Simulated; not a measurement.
**InAs (F-43m): modes against uniaxial strain along [001]**

Wanted: the shifts of the zone-centre modes of InAs (F-43m) with strain.

Program: an electronic-structure code. Level of theory: DFT LDA, scalar-relativistic, plane waves, PAW; PAW set soft_1. Results are calculated unless marked as measured.

The database entry behind the starting cell differs from later determinations by our own check (about 0.4 % short), so it need not match the best structure at ambient conditions.

### 1. The structure

Symmetry: F-43m, No. 216, cubic system. The conventional cell has a = 6.036 Å, b = 6.036 Å, c = 6.036 Å, α = 90.00°, β = 90.00°, γ = 90.00°. As has 4 In at 2.61 Å nearest. Nearest to In lie 4 As at 2.61 Å. Farther neighbours are not listed.

### 2. Relaxation

Harmonic phonons are second derivatives at a point where the forces vanish, and they are wanted at zero stress, so atoms and cell are relaxed first.

Input file input.yaml:

```yaml
crystal:
  lattice:
    - [0.0, 3.018, 3.018]
    - [3.018, 0.0, 3.018]
    - [3.018, 3.018, 0.0]
  atoms:
    - { symbol: As, position: [0.75, 0.75, 0.75] }
    - { symbol: In, position: [0.0, 0.0, 0.0] }
kpoints:
  mp_grid: { grid: [12, 12, 12] }
hamiltonian:
  xc: lda
  pseudopotentials: { kind: paw, paw: { folder: soft_1 }, xc_functional: pbe }
scf:
  occupations: { method: gaussian, width: 0.1 }
output:
  forces: true
  stress: true
  eigenvalues: true
relax:
  adjacent_minimum: "off"
  f_tol: 0.005
  max_steps: 80
  cell: { stress_tol: 0.05 }
```

On the command line:

```bash
dft run input.yaml --threads 4 --pin off --max-ram 10240MiB --backend cpu --events-out ev --progress --plain --runs-dir out
```

Numbers of over 12 decimals in the logs are rounded to 6 here.

What it wrote:

```text
Engine: dft, aarch64-unknown-linux-gnu
Pseudopotentials: kind: paw
Pseudopotential: As, paw, valence charge 15, recommended cutoff 420 eV (normal), soft_1/As.paw
Pseudopotential: In, paw, valence charge 13, recommended cutoff 420 eV (normal), soft_1/In.paw
Functional definition: SPW92
  exchange = slater_x
  correlation = pw_c
Crystal: 2 atoms, lattice volume = 54.978 Å³
Basis set: ecut = 420 eV, 1067 PW (Γ)
Bands: 18, of which v1, the nominal top of the filled ones, is band 14 counted from 1 (13 counted from 0)
Symmetry: 24 space group operations
Space group: F-43m (ITA 216), of the structure as read, at distance tolerance 3.8e-5 Å
k-points: 72 of 1728 (time reversal used)
Non-local potential: As, projectors of the file, l = 0: 2, l = 1: 2, l = 2: 3, l = 3: 1
Non-local potential: In, projectors of the file, l = 0: 2, l = 1: 2, l = 2: 2, l = 3: 1
PAW form: soft (Blöchl's): semilocal exchange-correlation on the pseudo side does not see the compensation charge
PAW frozen core: As, regenerated for the run's functional, and the local potential with it (the file was generated under x = pbe(κ = 0.804, μ = 0.219515), c = pbe(β = 0.066725))
PAW frozen core: In, regenerated for the run's functional, and the local potential with it (the file was generated under x = pbe(κ = 0.804, μ = 0.219515), c = pbe(β = 0.066725))
PAW one-centre angular grid: As, 590 points (default); XC on 64 Gauss nodes
PAW one-centre angular grid: In, 590 points (default); XC on 64 Gauss nodes
Initial density: superposition of atomic densities (chi_scale 0.1, normalization cell, long waves kept (reshape's long-wave potential 0.00 eV rms))
Initial wavefunctions: pseudopotential atomic-orbital guess
Functional: x = slater, c = lda
SCF iter   1: F=—  HF=-10231.428510 eV  |F-HF|=—  |Δ(HF+E_count)|=         —  Δρ=2.79e-2  dr2=3.80e-1  ethr=3.10e-3  ⟨swp⟩=6.0  Hψ=6483  notcnv=0
preconditioner: auto → none  [insulator: Δε(μ)=0.799 eV  Ē_g=14.686 eV  σ=0.100 eV  W_gap=0.80  n_scr=14 (ndim 8)  ℏωp=21.2 eV  f_vac=0.007  D(μ)=0.03/eV (n_scr^D=0)  ε∞_Penn≈3.1]
SCF iter   2: F=—  HF=-10231.320164 eV  |F-HF|=—  |Δ(HF+E_count)|=   1.08e-1  Δρ=1.24e-2  dr2=6.29e-2  ethr=1.36e-3  ⟨swp⟩=2.0  Hψ=2159  notcnv=0
SCF iter   3: F=—  HF=-10231.305442 eV  |F-HF|=—  |Δ(HF+E_count)|=   1.47e-2  Δρ=2.51e-3  dr2=7.75e-3  ethr=2.25e-4  ⟨swp⟩=2.6  Hψ=2371  notcnv=0
SCF iter   4: F=—  HF=-10231.302143 eV  |F-HF|=—  |Δ(HF+E_count)|=   3.30e-3  Δρ=6.61e-4  dr2=1.15e-4  ethr=2.77e-5  ⟨swp⟩=2.0  Hψ=2305  notcnv=0
SCF iter   5: F=—  HF=-10231.302167 eV  |F-HF|=—  |Δ(HF+E_count)|=   2.41e-5  Δρ=1.75e-4  dr2=5.70e-6  ethr=4.10e-7  ⟨swp⟩=3.0  Hψ=2305  notcnv=0
SCF iter   6: F=—  HF=-10231.302173 eV  |F-HF|=—  |Δ(HF+E_count)|=   6.16e-6  Δρ=1.24e-5  dr2=3.42e-8  ethr=3.57e-10  ⟨swp⟩=4.7  Hψ=6964  notcnv=0
SCF iter   7: F=-10231.302173 eV  HF=-10231.302173 eV  |F-HF|=1.56e-8  |Δ(HF+E_count)|=   1.80e-8  Δρ=4.61e-6  dr2=1.05e-8  ethr=1.22e-10  ⟨swp⟩=4.1  Hψ=4662  notcnv=0
SCF 1 converged in 7 iterations: F = -10231.302173 eV  dr2 = 1.05e-8
  greatest PAW one-centre occupation: 0.999 electrons in one spin orbital (limit 2), on the As atom at site 0 (counted from 0), in its partial waves of l = 2
relax step   1: F+E_penalty+E_count = -10231.30217341 eV  Δ(F+E_penalty+E_count) = +0.000e0 eV  max|allowed force component| = 1.064e-16 eV/Å  Δτ_max = 0.0000 Å  P = -0.302 GPa  Ω = 54.978 Å³  (7 SCF iters, dr2 threshold 1.00e-7 eV, accepted)
Crystal: 2 atoms, lattice volume = 54.604 Å³
Initial density: handed on by an earlier stage of this run
Initial wavefunctions: those handed on with the density
iter 1 solved again at ethr=2.23e-7 eV; its pass at ethr=3.10e-3 eV (dr2=6.26e-5 eV) is discarded
SCF iter   1: F=—  HF=-10231.302474 eV  |F-HF|=—  |Δ(HF+E_count)|=         —  Δρ=2.57e-4  dr2=5.31e-5  ethr=2.23e-7  ⟨swp⟩=2.0  Hψ=7413  notcnv=0
preconditioner: auto → none  [insulator: Δε(μ)=0.728 eV  Ē_g=14.678 eV  σ=0.100 eV  W_gap=0.79  n_scr=14 (ndim 8)  ℏωp=21.3 eV  f_vac=0.084  D(μ)=0.03/eV (n_scr^D=0)  ε∞_Penn≈3.1]
SCF iter   2: F=—  HF=-10231.302460 eV  |F-HF|=—  |Δ(HF+E_count)|=   1.37e-5  Δρ=1.08e-4  dr2=5.90e-6  ethr=1.90e-7  ⟨swp⟩=2.0  Hψ=1558  notcnv=0
SCF iter   3: F=—  HF=-10231.302459 eV  |F-HF|=—  |Δ(HF+E_count)|=   9.72e-7  Δρ=3.80e-5  dr2=8.66e-7  ethr=2.11e-8  ⟨swp⟩=2.0  Hψ=2304  notcnv=0
SCF iter   4: F=-10231.302459 eV  HF=-10231.302459 eV  |F-HF|=4.45e-9  |Δ(HF+E_count)|=   1.27e-7  Δρ=8.15e-6  dr2=1.82e-8  ethr=7.14e-10  ⟨swp⟩=6.1  Hψ=6011  notcnv=0
SCF 2 converged in 4 iterations: F = -10231.302459 eV  dr2 = 1.82e-8
relax step   2: F+E_penalty+E_count = -10231.30245919 eV  Δ(F+E_penalty+E_count) = -2.858e-4 eV  max|allowed force component| = 3.740e-17 eV/Å  Δτ_max = 0.0000 Å  P = +0.106 GPa  Ω = 54.604 Å³  energy of the carried Pulay correction = +5.320e-5 eV  (4 SCF iters, dr2 threshold 2.00e-7 eV, accepted)
Crystal: 2 atoms, lattice volume = 54.700 Å³
iter 1 solved again at ethr=1.44e-8 eV; its pass at ethr=3.10e-3 eV (dr2=4.04e-6 eV) is discarded
SCF iter   1: F=—  HF=-10231.302478 eV  |F-HF|=—  |Δ(HF+E_count)|=         —  Δρ=6.51e-5  dr2=3.55e-6  ethr=1.44e-8  ⟨swp⟩=2.0  Hψ=7317  notcnv=0
preconditioner: auto → none  [insulator: Δε(μ)=0.722 eV  Ē_g=14.671 eV  σ=0.100 eV  W_gap=0.79  n_scr=14 (ndim 8)  ℏωp=21.3 eV  f_vac=0.086  D(μ)=0.03/eV (n_scr^D=0)  ε∞_Penn≈3.1]
SCF iter   2: F=—  HF=-10231.302477 eV  |F-HF|=—  |Δ(HF+E_count)|=   1.01e-6  Δρ=2.62e-5  dr2=3.68e-7  ethr=1.27e-8  ⟨swp⟩=2.0  Hψ=1562  notcnv=0
SCF iter   3: F=—  HF=-10231.302477 eV  |F-HF|=—  |Δ(HF+E_count)|=   8.69e-8  Δρ=9.71e-6  dr2=5.42e-8  ethr=1.31e-9  ⟨swp⟩=2.0  Hψ=2300  notcnv=0
SCF iter   4: F=-10231.302477 eV  HF=-10231.302477 eV  |F-HF|=1.16e-10  |Δ(HF+E_count)|=   1.03e-8  Δρ=1.82e-6  dr2=9.60e-10  ethr=9.99e-11  ⟨swp⟩=4.0  Hψ=4325  notcnv=0
SCF 3 converged in 4 iterations: F = -10231.302477 eV  dr2 = 9.60e-10
relax step   3: F+E_penalty+E_count = -10231.30247685 eV  Δ(F+E_penalty+E_count) = -1.766e-5 eV  max|allowed force component| = 4.174e-17 eV/Å  Δτ_max = 0.0000 Å  P = -0.001 GPa  Ω = 54.700 Å³  energy of the carried Pulay correction = +3.944e-5 eV  (4 SCF iters, dr2 threshold 2.80e-8 eV, accepted)
Initial wavefunctions: pseudopotential atomic-orbital guess (no wavefunctions were taken with the density)
iter 1 solved again at ethr=6.82e-8 eV; its pass at ethr=3.10e-3 eV (dr2=1.91e-5 eV) is discarded
SCF iter   1: F=—  HF=-10231.302437 eV  |F-HF|=—  |Δ(HF+E_count)|=         —  Δρ=5.01e-6  dr2=2.59e-9  ethr=6.82e-8  ⟨swp⟩=3.0  Hψ=10007  notcnv=0
eigensolver tolerance schedule: the retry pair's looser diagonalisation over-reported the residual by 7382.40 of it (diagonalisation noise at 0.19 of the residual, at the tolerance the schedule requests for it); recorded, not acted on — ethr = c·dr2/N_el stays at c = 1.0e-1
SCF iter   2: F=—  HF=-10231.302436 eV  |F-HF|=—  |Δ(HF+E_count)|=   1.54e-6  Δρ=2.61e-6  dr2=9.41e-10  ethr=9.24e-12  ⟨swp⟩=3.0  Hψ=2690  notcnv=0
SCF iter   3: F=—  HF=-10231.302436 eV  |F-HF|=—  |Δ(HF+E_count)|=  5.95e-10  Δρ=5.77e-7  dr2=1.45e-10  ethr=3.36e-12  ⟨swp⟩=2.8  Hψ=1890  notcnv=0
SCF iter   4: F=-10231.302436 eV  HF=-10231.302436 eV  |F-HF|=5.46e-12  |Δ(HF+E_count)|=  3.64e-11  Δρ=1.54e-7  dr2=7.56e-12  ethr=1.00e-12  ⟨swp⟩=4.0  Hψ=6071  notcnv=0
SCF 4 converged in 4 iterations: F = -10231.302436 eV  dr2 = 7.56e-12
relax step   4: F+E_penalty+E_count = -10231.30243580 eV  Δ(F+E_penalty+E_count) = +4.105e-5 eV  max|allowed force component| = 4.366e-17 eV/Å  Δτ_max = 0.0000 Å  P = -0.002 GPa  Ω = 54.700 Å³  stress off target by 1.52e-3 GPa  SCF on the basis re-selected at this cell (its energy is not comparable with the rows above)  (4 SCF iters)
basis re-selected at this cell: Δ(F+E_penalty+E_count) = +4.105e-5 eV, ΔP = -0.000 GPa vs the last step (what re-selecting the basis moved, of the pressure what is left beyond the Pulay correction that the steps carried, after the strain that the cell walked since its last selection, with what the two solves' SCF thresholds leave and, on support functions, any second-order correction that the steps lacked; it is no m [...]
SCF converged after 4 iterations
Free energy (F): -10231.302436 eV
Harris-Foulkes:  -10231.302436 eV  (|F-HF|=5.46e-12)
Internal energy: -10231.302286 eV  (E = F + TS)
E sigma→0 (E₀):  -10231.302361 eV
Entropy (-TS):   -0.000149 eV (-0.075 meV/atom)
Fermi energy:    7.556940 eV
--- Per-component energies (eV) ---
  E_band       = -323.908762
  E_kinetic    = 318.612271
  E_local      = -3471.973655  (includes V_loc(G=0)·N_el)
  E_nonlocal   = -59.464318
  E_hartree    = 1725.487369
  E_xc         = -212.397231
  E_vxc        = -164.759371  (∫ρ·V_xc dr)
  E_paw        = -6001.858080  (= ΣΔE_a)
  E_vpaw       = -397.298493  (= ΣTr[D̂ρ^β])
  E_aug_tail   = 0.000082  (compensation charges beyond the density's cutoff)
  E_ewald      = -2532.068489
  E_core_change = 2.359764  (= ΣΔE_core)
  E_smearing   = -0.000149  (= −TS)
  E_closure    = 0.000000  (closes the sum)
  Σ components = -10231.302436   (vs F -10231.302436, Δ=0.00e0)
--- Forces (eV/Å), atoms counted from 1 ---
  atom   1  As     0.00000000     0.00000000    -0.00000000
  atom   2  In    -0.00000000     0.00000000     0.00000000
  max |Σ_I F_I| component: 7.92e-17 eV/Å
--- Stress (GPa, compression-positive) ---
       -0.001515       0.000000       0.000000
        0.000000      -0.001515       0.000000
        0.000000       0.000000      -0.001515
  P = ⅓ Tr σ = -0.0015 GPa (-0.015 kbar)
--- Band table (eV; the first three rows and the last of 72) ---
  k-point 0: bands = [... 10 lower, -4.5071, 7.1124, 7.4992, 7.4992, 7.4992, 11.3397, 11.3397, 11.3397]
  k-point 1: bands = [... 10 lower, -4.4324, 6.1301, 7.4048, 7.4048, 8.2213, 11.3622, 11.4776, 11.4776]
  k-point 2: bands = [... 10 lower, -4.2171, 4.8973, 7.1760, 7.1760, 8.6238, 11.7281, 11.7920, 11.7920]
  k-point 71: bands = [... 10 lower, -2.3912, 1.6729, 4.4770, 4.5506, 11.6601, 11.7171, 12.3976, 13.4863]
--- Relaxed structure (3 steps of the walk, 3 accepted, 1 SCFs on fresh bases) ---
  F+E_penalty+E_count = -10231.30243580 eV   max|allowed force component| = 4.366e-17 eV/Å   (the final SCF, on the basis selected at the relaxed cell)
  cell:  # Å, volume = 54.7002 Å³
    - [0, 3.012912, 3.012912]
    - [3.012912, 0, 3.012912]
    - [3.012912, 3.012912, 0]
  atoms:
    - { symbol: As, position: [0.750000, 0.750000, 0.750000] }
    - { symbol: In, position: [0, 0, 0] }
```

Wall time 7.9 s (4 threads of Arm Neoverse V1, shared host); peak memory 0.42 GiB.

Step by step:

| step | energy less that of the first step (eV) | largest force component (eV/Å) | pressure (GPa) | volume (Å³) |
| --- | --- | --- | --- | --- |
| 1 | 0.0000 | 0.0000 | -0.30 | 54.98 |
| 2 | -0.0003 | 0.0000 | 0.11 | 54.60 |
| 3 | -0.0003 | 0.0000 | 0.00 | 54.70 |
| 4* | -0.0003 | 0.0000 | 0.00 | 54.70 |

Relaxation steps marked * repeat the geometry before them on a plane-wave basis chosen anew for their cell, so energy and pressure can jump there.

The run keeps the 24 symmetry operations that it works with, so distortions that break them were not tested.

| conventional cell, symmetrised | before | after | change |
| --- | --- | --- | --- |
| a (Å) | 6.036 | 6.026 | -0.2 % |
| b (Å) | 6.036 | 6.026 | -0.2 % |
| c (Å) | 6.036 | 6.026 | -0.2 % |
| volume (Å³/atom) | 27.49 | 27.35 | -0.5 % |

Final coordinates:

```cif
data_structure
_symmetry_space_group_name_H-M 'P 1'
_symmetry_Int_Tables_number 1
_cell_length_a 4.2609
_cell_length_b 4.2609
_cell_length_c 4.2609
_cell_angle_alpha 60.000
_cell_angle_beta 60.000
_cell_angle_gamma 60.000
_cell_volume 54.70
loop_
_atom_site_label
_atom_site_type_symbol
_atom_site_fract_x
_atom_site_fract_y
_atom_site_fract_z
_atom_site_occupancy
As1 As 0.75000 0.75000 0.75000 1
In2 In 0.00000 0.00000 0.00000 1
```

This step gave:

| Property | Result |
| --- | --- |
| pressure | -0.001515 GPa |
| volume per atom | 27.35 Å³ |
| gap on the k-mesh | 0 eV |

In this step the volume went from 27.49 to 27.35 Å³/atom.

### 3. Tight relaxation

At this level the gap closes at Γ, and partly filled states there would soften the modes. So, after a tight relaxation on a Γ-centred mesh that is not shown, the volume is relaxed again on 12×12×12 points shifted off Γ, the mesh of all runs that follow.

input.yaml, the sections that differ from step 2:

```yaml
crystal:
  lattice:
    - [0.0, 3.0129116482, 3.0129116482]
    - [3.0129116482, 0.0, 3.0129116482]
    - [3.0129116482, 3.0129116482, 0.0]
  atoms:
    - { symbol: As, position: [0.75, 0.75, 0.75] }
    - { symbol: In, position: [0.0, 0.0, 0.0] }
kpoints:
  mp_grid: { grid: [12, 12, 12], shift: [0.5, 0.5, 0.5] }
scf:
  occupations: { method: gaussian, width: 0.015 }
relax:
  adjacent_minimum: "off"
  f_tol: 0.001
  max_steps: 60
  cell: { stress_tol: 0.01, fix: [shape] }
# hamiltonian, output: as in step 2
```

What it wrote:

```text
[...]
k-point 181: bands = [... 10 lower, -2.9568, 1.6471, 5.9293, 6.4053, 8.8639, 11.9039, 12.3294, 14.4356]
--- Relaxed structure (2 steps of the walk, 2 accepted, 1 SCFs on fresh bases) ---
[...]
cell:  # Å, volume = 54.6936 Å³
    - [0, 3.012789, 3.012789]
    - [3.012789, 0, 3.012789]
    - [3.012789, 3.012789, 0]
  atoms:
    - { symbol: As, position: [0.749981, 0.749981, 0.749981] }
    - { symbol: In, position: [1.8644657889038985e-5, 1.8644657889038992e-5, 1.864465788903899e-5] }
[key lines of the parts left out:]
SCF converged after 7 iterations
Free energy (F): -10231.302744 eV
Fermi energy:    7.657223 eV
P = ⅓ Tr σ = 0.0018 GPa (0.018 kbar)
```

Elapsed: 15 s, on 4 threads; peak memory 0.51 GiB; 60 s of CPU time.

Little changed from the start: no atom moved by 0.005 Å and no cell edge by 0.1 %.

Numbers from this step:

```yaml
pressure: 0.001818 GPa
gap_on_the_k_mesh: 0.3625 eV
```

The largest force component left is 0.48 meV/Å and the pressure is 0.002 GPa, within the tolerances set. The cell now holds 27.35 Å³/atom.

### 4. Modes at rest

The force constants come from the linear response of the density to a displacement.

The modes at rest are the reference of the series.

input.yaml, the sections that differ from step 3:

```yaml
crystal:
  lattice:
    - [0.0, 3.0127892376, 3.0127892376]
    - [3.0127892376, 0.0, 3.0127892376]
    - [3.0127892376, 3.0127892376, 0.0]
  atoms:
    - { symbol: As, position: [0.7499813553, 0.7499813553, 0.7499813553] }
    - { symbol: In, position: [1.86447e-05, 1.86447e-05, 1.86447e-05] }
output:
  eigenvalues: true
phonons:
  method: dfpt
# kpoints, hamiltonian, scf: as in step 3
# relax: removed
```

What it wrote:

```text
[...]
Crystal: 2 atoms, lattice volume = 54.694 Å³
Basis set: ecut = 420 eV, 1067 PW (Γ), exchange–correlation on 60×60×60 points (8 copies of the dense FFT grid, shifted against one another)
Bands: 18, of which v1, the nominal top of the filled ones, is band 14 counted from 1 (13 counted from 0)
Symmetry: 6 space group operations
k-points: 468 of 1728 (irreducible under 2 space group operations, time reversal used)
[...]
SCF iter   1: F=—  HF=-10231.429647 eV  |F-HF|=—  |Δ(HF+E_count)|=         —  Δρ=2.80e-2  dr2=3.82e-1  ethr=3.10e-3  ⟨swp⟩=6.0  Hψ=42399  notcnv=0
[...]
SCF iter   9: F=-10231.302745 eV  HF=-10231.302745 eV  |F-HF|=0.00e0  |Δ(HF+E_count)|=  3.64e-12  Δρ=8.46e-8  dr2=1.72e-12  ethr=1.00e-12  ⟨swp⟩=5.9  Hψ=34837  notcnv=0
SCF 1 converged in 9 iterations: F = -10231.302745 eV  dr2 = 1.72e-12
[...]
DFPT response loops at Γ: preconditioner auto → none (the input reference at scf.mixing.eps_inf says where Resta's filter doesn't serve); β = 0.50; Broyden in place of MSR1
SCF converged after 9 iterations
Free energy (F): -10231.302745 eV
[...]
Internal energy: -10231.302745 eV  (E = F + TS)
E sigma→0 (E₀):  -10231.302745 eV
Fermi energy:    7.657222 eV
[...]
--- Band table (eV; the first three rows and the last of 468) ---
  k-point 0: bands = [... 10 lower, -4.4876, 6.7142, 7.4758, 7.4758, 7.8382, 11.3384, 11.3780, 11.3780]
  k-point 1: bands = [... 10 lower, -4.3888, 5.8445, 7.2038, 7.4263, 8.4497, 11.2916, 11.4666, 11.7394]
  k-point 2: bands = [... 10 lower, -4.1528, 4.6645, 6.8962, 7.2208, 8.7791, 11.6249, 11.7497, 12.1821]
  k-point 467: bands = [... 10 lower, -2.9898, 1.6229, 6.3291, 6.4545, 8.4848, 12.0461, 12.1951, 14.2851]
--- Phonons (Γ-DFPT): 2 representative perturbations + reference, on 468 of 1728 k-points (Σ response iterations 6) ---
  k mesh reduced under 2 symmetry operations, with k and −k counted as one. Each operation leaves every solved perturbation unchanged. A smaller set is not used because it would not reduce the number of displacements times k-points to solve
  ASR residual: 9.098e-5 → 0.000e0 eV/Å²; symmetrization residual: 2.103e-5 eV/Å²
  ASR residual per site (eV/Å²): 2.96e-5 9.10e-5
  Γ frequencies (cm⁻¹): 0.00 0.00 0.00 215.24 215.24 215.26
  non-analytic LO–TO correction: not included (Born effective charges unavailable; polar crystals: no LO–TO splitting at Γ)
```

Wall time 40 s (4 threads); peak memory 1.5 GiB.

In the SCF lines HF is the Harris–Foulkes energy and dr2 the Hartree energy of the density residual, in eV; the loop may stop once dr2 is under the threshold and the program's other checks hold. Hψ counts applications of the Hamiltonian.

Numbers from this step:

```yaml
sum_rule_residual_before_enforcement: 9.10e-5 eV/Å²
highest_optical_mode_at_the_zone_centre_no_lo_to_term: 215.3 cm⁻¹
lowest_optical_zone_centre_mode: 215.2 cm⁻¹
```

Patterns of degenerate modes are one choice out of their space. Modes at Γ, with each element's share of the kinetic energy:

| mode | frequency (cm⁻¹) | As % | In % |
| --- | --- | --- | --- |
| 1 | 0.0 | 39 | 61 |
| 2 | 0.0 | 39 | 61 |
| 3 | 0.0 | 39 | 61 |
| 4 | 215.2 | 61 | 39 |
| 5 | 215.2 | 61 | 39 |
| 6 | 215.3 | 61 | 39 |

Displacements in mode 4 (215.2 cm⁻¹), the largest set to 1:
```
As1  1.00 -0.50 -0.50
In2 -0.65  0.33  0.33
```

Displacements in mode 6 (215.3 cm⁻¹), the largest set to 1:
```
As1  1.00  1.00  1.00
In2 -0.65 -0.65 -0.65
```

Before it was imposed, the acoustic sum rule was missed by 9.1e-5 eV/Å². Small misses are needed for a sound result but don't prove that mesh and cutoff are converged. The lowest optical mode is real, 215 cm⁻¹.

(Continued in part 2 of 2.)

[Logs are printed without paths, hosts, clocks, repeated set-up lines and the standing remarks that a program may print on its own settings, such as how far it seeks lower states.]

[Hosts, paths, dates, database ids (printed as entryN), source tags and the programs' standing remarks are cut or masked in the printed files.]
